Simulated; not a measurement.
An input for a plane-wave PAW code:

```yaml
crystal:
  lattice:
    - [0.0, 1.775, 1.775]
    - [1.775, 0.0, 1.775]
    - [1.775, 1.775, 0.0]
  atoms:
    - { symbol: C, position: [0.75, 0.75, 0.75] }
    - { symbol: C, position: [0.5, 0.5, 0.5] }
basis:
  ecutwfc: 420
  ecutrho_ratio: 4
kpoints:
  mp_grid: { grid: [10, 10, 10] }
hamiltonian:
  xc: pbe
scf:
  occupations: { method: gaussian, width: 0.05 }
output:
  forces: true
  stress: true
  eigenvalues: true
```

Question: What will the run give?

Answer: Pressure 8.1 GPa, gap on the mesh 4.21 eV (PBE, scalar-relativistic).

The output:

```
Pseudopotentials: kind: paw
Pseudopotential: C, paw, valence charge 4, recommended cutoff 420 eV (normal), C.paw
Crystal: 2 atoms, lattice volume = 11.185 Å³
Basis set: ecut = 420 eV, 229 PW (Γ), exchange–correlation on 36×36×36 points (8 copies of the dense FFT grid, shifted against one another)
Bands: 8, of which v1, the nominal top of the filled ones, is band 4 counted from 1 (3 counted from 0)
Symmetry: 48 space group operations
Space group: Fd-3m (ITA 227), of the structure as read, at distance tolerance 2.2e-5 Å
k-points: 47 of 1000
Initial density: superposition of atomic densities (neutral atoms: chi_scale 0, normalization atom), corrected by the library's trained network
Initial wavefunctions: pseudopotential atomic-orbital guess
Functional: x = pbe(κ = 0.804, μ = 0.21951), c = pbe(β = 0.06672)
```

```
SCF iter   1: F=—  HF=-501.610304 eV  |F-HF|=—  |Δ(HF+E_count)|=         —  Δρ=1.73e-3  dr2=5.66e-5
SCF iter   2: F=—  HF=-501.610447 eV  |F-HF|=—  |Δ(HF+E_count)|=   1.43e-4  Δρ=8.85e-4  dr2=1.62e-5
SCF iter   3: F=—  HF=-501.610510 eV  |F-HF|=—  |Δ(HF+E_count)|=   6.33e-5  Δρ=1.25e-4  dr2=1.10e-6
SCF iter   4: F=—  HF=-501.610510 eV  |F-HF|=—  |Δ(HF+E_count)|=   3.18e-7  Δρ=5.62e-5  dr2=2.17e-7
SCF iter   5: F=-501.610510 eV  HF=-501.610510 eV  |F-HF|=1.12e-9  |Δ(HF+E_count)|=   4.51e-8  Δρ=7.91e-6  dr2=3.38e-9
SCF iter   6: F=-501.610510 eV  HF=-501.610510 eV  |F-HF|=3.25e-11  |Δ(HF+E_count)|=  6.33e-10  Δρ=1.40e-6  dr2=9.85e-11
```

```
SCF 1 converged in 6 iterations: F = -501.610510 eV  dr2 = 9.85e-11
SCF converged after 6 iterations
Free energy (F): -501.610510 eV
E sigma→0 (E₀):  -501.610510 eV
Fermi energy:    15.676148 eV
--- Per-component energies (eV) ---
  E_band       = 36.056572
  E_kinetic    = 185.516028
  E_local      = -121.371760  (includes V_loc(G=0)·N_el)
  E_nonlocal   = 53.489989
  E_hartree    = 26.572226
  E_xc         = -97.685302
  E_vxc        = -121.290656  (∫ρ·V_xc dr)
  E_paw        = -198.529534  (= ΣΔE_a)
  E_vpaw       = -13.431421  (= ΣTr[D̂ρ^β])
  E_aug_tail   = 0.000016  (compensation charges beyond the density's cutoff)
  E_ewald      = -349.602173
  E_smearing   =  0.000000  (= −TS)
--- Forces (eV/Å), atoms counted from 1 ---
  atom   1  C      0.00000000     0.00000000     0.00000000
  atom   2  C      0.00000000     0.00000000     0.00000000
--- Stress (GPa, compression-positive) ---
        8.140294       0.000000       0.000000
        0.000000       8.140294       0.000000
        0.000000       0.000000       8.140294
  P = ⅓ Tr σ = 8.1403 GPa (81.403 kbar)
--- Band table (eV; the first three rows and the last of 47) ---
  k-point 0: bands = ["-8.0972", "13.5719", "13.5719", "13.5719", "19.2053", "19.2053", "19.2053", "27.1736"]
  k-point 1: bands = ["-7.8178", "11.8765", "13.1182", "13.1182", "19.8018", "19.8018", "20.1710", "27.3978"]
  k-point 2: bands = ["-6.9846", "8.6391", "12.2284", "12.2284", "20.9465", "20.9465", "21.4183", "28.0179"]
  k-point 46: bands = ["1.4139", "1.4139", "5.3269", "5.3269", "23.0234", "23.0234", "27.2273", "27.2273"]
```

It took of the order of 0.5 core-seconds on a shared host.

Kohn–Sham gaps of semilocal functionals lie under measured ones, often by a third or more.
